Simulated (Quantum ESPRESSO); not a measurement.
**TePd under changes of volume**

One of the cells (27.758 Å³/atom); the others are scaled copies at fixed shape and fractional positions:

```
Pd Te
1.0
     4.03477    0.00000    0.00000
    -2.01739    3.49422    0.00000
     0.00000    0.00000    3.93774
Pd Te
1 1
Direct
  0.00000 0.00000 0.00000
  0.66667 0.33333 0.50000
```

Measurements of this composition are mostly on another form, of space group No. 194.

| Quantity | Value |
| --- | --- |
| Program | Quantum ESPRESSO 7.5 |
| Functional | PBE |
| Potentials or basis | SSSP 1.3 efficiency PBE |
| Cutoff | 816 eV |
| Density cutoff | 5987 eV |
| k mesh | 8 × 8 × 7 |
| Occupations | fermi-dirac, width 0.05 eV |
| Spin | no spin polarisation |

```tsv
volume (Å³/atom)	energy over the lowest point (meV/atom)	pressure (GPa)
26.092	0.00	-9.2
26.648	?	?
27.203	68.27	-10.5
27.758	105.48	-11.0
28.313	144.27	-11.4
28.868	184.35	-11.7
29.423	225.43	-12.0
```

Question: What does the run at 26.648 Å³/atom give?

Answer: Energy over the lowest point 32.98 meV/atom; pressure -9.9 GPa.

Worked out: A Birch-Murnaghan fit of order 3 (a polynomial in V^(-2/3)) to the other rows has no minimum within the range. It gives 32.99 meV/atom at 26.648 Å³/atom, against the run's 32.98, and -dE/dV = -9.9 GPa, against -9.9.

Energies are extrapolated to zero smearing.

Timing: 7 timed runs behind this (PBE single point; inputs of 2 atoms) took 36 to 45 s of wall time each (median 40 s), on one thread of Arm Neoverse V1. Launch command: `OMP_NUM_THREADS=1 pw.x -in pw.in > pw.out`. The hosts were shared with other jobs.
